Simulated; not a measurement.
The calculation used an electronic-structure code, DFT PBE, scalar-relativistic, plane waves, PAW. All cells share a 420 eV cutoff and Γ-centred k meshes spaced at most about 0.3 Å⁻¹ (about 0.25 or finer for metals, 2π included). No spin polarisation in the final relaxations.

All energies are static (0 K, no zero-point motion). All come from trial cells, and lower structures may exist.

**Question.** These unrelaxed guesses for CaMg2O3 are each relaxed within their symmetry. Order them by the energy at which they end, lowest first.
A.

```xyz
6
Lattice="4.1183 0.0000 0.0000 -2.0591 3.5665 0.0000 0.0000 0.0000 6.6081" Properties=species:S:1:pos:R:3 pbc="T T T"
Ca    0.0000    0.0000    0.0000
Mg    0.0000    2.3777    1.6900
Mg    2.0591    1.1888    4.9181
O     0.0000    2.3777    4.2688
O     2.0591    1.1888    2.3393
O     0.0000    0.0000    3.3040
```

B.

```xyz
6
Lattice="2.2794 -4.9006 0.0000 2.2794 4.9006 0.0000 0.0000 0.0000 3.5775" Properties=species:S:1:pos:R:3 pbc="T T T"
Ca    0.0000    0.0000    0.0000
Mg    2.2794   -1.5633    1.7887
Mg    2.2794    1.5633    1.7887
O     2.2794    0.0000    0.0000
O     2.2794   -3.4981    1.7887
O     2.2794    3.4981    1.7887
```

C.

```xyz
6
Lattice="2.5465 1.4702 4.2597 -2.5465 1.4702 4.2597 0.0000 -2.9405 4.2597" Properties=species:S:1:pos:R:3 pbc="T T T"
Ca    0.0000    0.0000    6.3895
Mg    0.0000    0.0000    1.5917
Mg    0.0000    0.0000   11.1873
O     0.0000    1.4702    4.2597
O     1.2733   -0.7351    4.2597
O    -1.2733   -0.7351    4.2597
```

D.

```xyz
6
Lattice="5.5276 0.0000 0.0000 -2.7638 4.7871 0.0000 0.0000 0.0000 3.1903" Properties=species:S:1:pos:R:3 pbc="T T T"
Ca    0.0000    0.0000    1.5951
Mg    0.0000    3.1914    1.5951
Mg    2.7638    1.5957    1.5951
O     1.3819    2.3935    0.0000
O     2.7638    0.0000    0.0000
O    -1.3819    2.3935    0.0000
```

**Answer.** A (ends in P-3m1, 0 meV/atom), B (ends in Cmmm, 144 meV/atom), C (ends in R-3m, 0.66 eV/atom), D (ends in P6/mmm, 0.69 eV/atom).

A magnetic state wasn't ruled out in cells without spin, among them P-3m1, R-3m. With atoms moved at random, P-3m1 came back. Other cells relaxed within their symmetry can be saddle points. Some structure types and database cells were kept out of the candidates from the start, so a known form may be missing.

Cost: 4 of the runs behind this (PBE cell relaxation; inputs of 6 atoms) needed 29 s to 4.6 min of wall time each, on one thread of Arm Neoverse N1. Launch command: `dft run input.yaml --threads 1 --pin off --max-ram 2560MiB --backend cpu --events-out ev --progress --plain --runs-dir out`. The hosts were shared, so the times are rough. The program was a development build.
